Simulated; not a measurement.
# Cd, fcc: geometry optimisation

All numbers below come from an electronic-structure code, DFT, PBEsol, plane waves (420 eV) with PAW, scalar-relativistic. (PAW data from PBE, frozen cores regenerated.)

k-point mesh 12×12×12, Fermi-Dirac smearing 0.1 eV, no spin polarisation. Cell and atoms relax.

Starting structure:

```yaml
crystal:
  lattice:
    - [0.00000, 2.20992, 2.20992]
    - [2.20992, 0.00000, 2.20992]
    - [2.20992, 2.20992, 0.00000]
  atoms:
    - { symbol: Cd, position: [0.00000, 0.00000, 0.00000] }
```

Question: What cell does the relaxation end in?

Answer: Fm-3m with a = 4.377 Å; 20.97 Å³ per atom against 21.59 at the start (-2.9 %).

Question: How much energy does the relaxation gain?

Answer: 3.1 meV per atom.

Path of the relaxation (the plane waves are chosen anew near the end, which can shift the energy a little):

```tsv
step	E − E(final) (meV/atom)	V (Å³/atom)	P (GPa)	max force (eV/Å)
0	3.08	21.585	-1.54	0.000
1	-0.15	20.918	0.13	0.000
2	-0.16	20.967	-0.01	0.000
3	0.00	20.967	-0.01	0.000
```

Time and hardware: the PBEsol relaxation behind this needed 2.8 s of wall time on 2 threads (processor not recorded). The program was a development build.
